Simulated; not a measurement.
Ga started in the widest void in zincblende GaAs, 65 atoms, charge +3

The calculation used an electronic-structure code, DFT, PBEsol, PAW, plane waves.

Command:

```sh
dft run in.yaml --threads 8 --pin off --max-ram 118750MiB --runs-dir r --events-out ev --progress --plain --backend cuda --devices 0, --max-vram 170GiB
```

The input less its lattice and atoms (starting moments on atoms near the defect: 2 μB in all):

```yaml
crystal:
  symmetry: { detect: false }
kpoints:
  mp_grid: { grid: [1, 1, 1], shift: [0.25, 0.25, 0.25] }
hamiltonian:
  xc: pbesol
total_charge: 3
magnetization:
  spin_polarized: true
scf:
  occupations: { method: fermi_dirac, width: 0.01 }
relax:
  f_tol: 0.03
  max_steps: 80
  escape_saddle: false
  adjacent_minimum: "off"
output:
  forces: true
  eigenvalues: true
  populations: true
  charged_corrections: { epsilon: 12.9 }
```

Start:

```xyz
65
Lattice="11.3200 0.0000 0.0000 0.0000 11.3200 0.0000 0.0000 0.0000 11.3200" Properties=species:S:1:pos:R:3 pbc="T T T"
Ga    0.0040   11.2857    0.0038
Ga    0.0128   11.3086    5.6500
Ga    0.0010    5.6817    0.0316
Ga    0.0061    5.6699    5.6861
Ga    5.6699   11.3104   11.3113
Ga    5.6569   11.2928    5.6658
Ga    5.6556    5.6640    0.0285
Ga    5.6502    5.6591    5.6696
Ga    2.8253    2.8534    0.0037
Ga    2.8194    2.8354    5.6646
Ga    2.8245    8.4988    0.0034
Ga    2.8304    8.4705    5.6478
Ga    8.5062    2.8465   11.3161
Ga    8.4839    2.8179    5.6486
Ga    8.4700    8.4548    0.0258
Ga    8.4968    8.4795    5.6562
Ga    2.8327   11.2783    2.8376
Ga    2.8098    0.0029    8.5052
Ga    2.8277    5.6770    2.8218
Ga    2.8528    5.6845    8.5107
Ga    8.4675   11.2691    2.7992
Ga    8.5285    0.0255    8.5142
Ga    8.4861    5.6625    2.8450
Ga    8.5096    5.6551    8.5207
Ga    0.0212    2.8144    2.8750
Ga   11.3073    2.8548    8.4991
Ga    0.0104    8.4761    2.8158
Ga    0.0084    8.5032    8.4975
Ga    5.6223    2.8592    2.8553
Ga    5.6607    2.8278    8.4813
Ga    5.6639    8.4830    2.8047
Ga    5.6399    8.4869    8.4749
Ga    5.6559    5.6534    8.4412
As    1.4179    1.4251    1.4095
As    1.3744    1.4032    7.0797
As    1.4471    7.0737    1.4516
As    1.3981    7.0689    7.0819
As    7.0817    1.4401    1.3967
As    7.0770    1.4257    7.0726
As    7.0549    7.1110    1.4186
As    7.0852    7.1254    7.0695
As    4.2210    4.2538    1.3914
As    4.2412    4.2635    7.0281
As    4.2306    9.9245    1.4336
As    4.2349    9.9010    7.0671
As    9.8821    4.2418    1.4148
As    9.9170    4.2733    7.1140
As    9.9440    9.8918    1.4125
As    9.8956    9.8904    7.0560
As    4.2230    1.4192    4.2520
As    4.2451    1.4241    9.8978
As    4.2189    7.0938    4.2544
As    4.2542    7.0659    9.8875
As    9.9300    1.4323    4.2759
As    9.8967    1.3996    9.8939
As    9.9099    7.0949    4.2384
As    9.9201    7.0691    9.9019
As    1.4323    4.2485    4.2693
As    1.4206    4.2473    9.9131
As    1.3886    9.9307    4.2260
As    1.4225    9.8823    9.9232
As    7.0677    4.2146    4.2345
As    7.0427    4.2383    9.8902
As    7.0393    9.9192    4.2307
As    7.0562    9.8889    9.8861
```

Steps:

```csv
step,energy less the first (eV),largest force component (eV/Å)
start,0.000,1.561
1,-1.167,0.324
2,-1.239,0.099
3,-1.250,0.028
```

A structure on the way, about -1.17 eV from the start:

```
Ga As
1.0
    11.32000    0.00000    0.00000
     0.00000   11.32000    0.00000
     0.00000    0.00000   11.32000
Ga As
33 32
Direct
  0.99981 0.00004 0.00362
  0.99996 0.99967 0.49685
  0.00044 0.50055 0.00102
  0.99932 0.50011 0.50106
  0.50128 0.00181 0.00027
  0.50019 0.99868 0.49997
  0.49996 0.49958 0.01113
  0.49897 0.49953 0.49030
  0.24814 0.24882 0.00196
  0.24146 0.24208 0.49154
  0.24323 0.75855 0.00670
  0.24932 0.75078 0.49739
  0.75795 0.24296 0.00862
  0.75060 0.24701 0.49762
  0.75070 0.75205 0.00302
  0.75741 0.75655 0.49375
  0.24798 0.99807 0.24940
  0.24874 0.00080 0.75006
  0.24899 0.50058 0.24934
  0.23920 0.50148 0.75130
  0.75124 0.00025 0.25023
  0.75171 0.00225 0.75189
  0.75114 0.49951 0.25127
  0.76040 0.49977 0.75216
  0.99961 0.24506 0.25143
  0.99814 0.25036 0.74911
  0.00008 0.75216 0.24977
  0.99984 0.75158 0.75018
  0.49953 0.25009 0.25124
  0.50047 0.23850 0.75026
  0.50112 0.75083 0.25002
  0.50012 0.76071 0.74947
  0.50049 0.49841 0.74737
  0.12496 0.12455 0.12566
  0.12181 0.12337 0.62605
  0.12413 0.62493 0.12657
  0.12265 0.62856 0.62192
  0.62384 0.12467 0.12732
  0.62739 0.12269 0.62204
  0.62778 0.62796 0.12756
  0.62798 0.62997 0.62167
  0.37199 0.37240 0.12685
  0.37057 0.37207 0.62010
  0.37769 0.87775 0.12625
  0.37140 0.87669 0.62236
  0.87716 0.37646 0.12706
  0.87384 0.37255 0.62183
  0.87536 0.87626 0.12645
  0.87589 0.87785 0.62650
  0.37629 0.12240 0.37299
  0.37149 0.12374 0.87716
  0.37278 0.62727 0.37231
  0.37261 0.62679 0.87597
  0.87408 0.12335 0.37439
  0.87686 0.12381 0.87524
  0.87705 0.62441 0.37353
  0.87614 0.62881 0.87905
  0.12182 0.37699 0.37266
  0.12276 0.37156 0.87722
  0.12458 0.87541 0.37453
  0.12291 0.87731 0.87473
  0.62693 0.37268 0.37349
  0.62617 0.37088 0.87798
  0.62474 0.87683 0.37379
  0.62746 0.87729 0.87783
```

End:

```
Ga As
1.0
    11.32000    0.00000    0.00000
     0.00000   11.32000    0.00000
     0.00000    0.00000   11.32000
Ga As
33 32
Direct
  0.00019 0.00010 0.00109
  0.99930 0.99978 0.49850
  0.00022 0.50058 0.99952
  0.99901 0.49966 0.50053
  0.50033 0.00072 0.99948
  0.49942 0.99922 0.50045
  0.49991 0.49997 0.01079
  0.49949 0.50025 0.48898
  0.24878 0.24925 0.00040
  0.24007 0.24003 0.48955
  0.24210 0.76060 0.01018
  0.24872 0.75041 0.49922
  0.76061 0.24212 0.01013
  0.74986 0.24911 0.49933
  0.75130 0.75174 0.00186
  0.76042 0.76026 0.49189
  0.24802 0.99973 0.24978
  0.24990 0.99940 0.74968
  0.24978 0.49979 0.24921
  0.23847 0.50029 0.75070
  0.75055 0.00039 0.25022
  0.74905 0.00108 0.75087
  0.74897 0.50083 0.25129
  0.76011 0.50057 0.75040
  0.99938 0.24836 0.24984
  0.99911 0.25038 0.74950
  0.00027 0.75099 0.24994
  0.00042 0.74939 0.75058
  0.49954 0.25017 0.24916
  0.49959 0.23905 0.75070
  0.50049 0.74923 0.25106
  0.50038 0.76072 0.74988
  0.50058 0.50048 0.74961
  0.12473 0.12506 0.12504
  0.12343 0.12368 0.62661
  0.12414 0.62409 0.12560
  0.12281 0.62655 0.62278
  0.62396 0.12436 0.12572
  0.62595 0.12332 0.62288
  0.62721 0.62743 0.12650
  0.62719 0.62793 0.62145
  0.37244 0.37280 0.12607
  0.37150 0.37237 0.62272
  0.37818 0.87677 0.12716
  0.37247 0.87579 0.62295
  0.87635 0.37844 0.12723
  0.87518 0.37293 0.62303
  0.87565 0.87603 0.12602
  0.87648 0.87699 0.62851
  0.37681 0.12334 0.37339
  0.37216 0.12292 0.87680
  0.37203 0.62655 0.37313
  0.37227 0.62681 0.87702
  0.87451 0.12506 0.37509
  0.87636 0.12410 0.87406
  0.87645 0.62409 0.37405
  0.87594 0.62769 0.87770
  0.12318 0.37689 0.37356
  0.12247 0.37261 0.87681
  0.12461 0.87500 0.37511
  0.12401 0.87598 0.87399
  0.62601 0.37251 0.37336
  0.62662 0.37212 0.87775
  0.62387 0.87616 0.37428
  0.62730 0.87644 0.87765
```

The calculation finished and met its thresholds.

Time: 7.2 s of wall time on one NVIDIA GB200 with 8 processor threads, on a host shared with other runs; peak host memory 2.2 GiB.

Task: How much energy did the relaxation gain, and which atom moved most?

Result: 1.25 eV in 3 steps, from a start with small random displacements (neighbours that lie too close to an added atom are first pushed off); atom 10 (Ga) moved 0.20 Å, the median atom 0.05 Å (drift of the whole cell removed).

The moment started at 2 μB and ended at 0.0 μB; no other spin state is shown. The program warned that the state may not be the lowest. The one k point has no symmetry partners, which can distort the end along one axis.
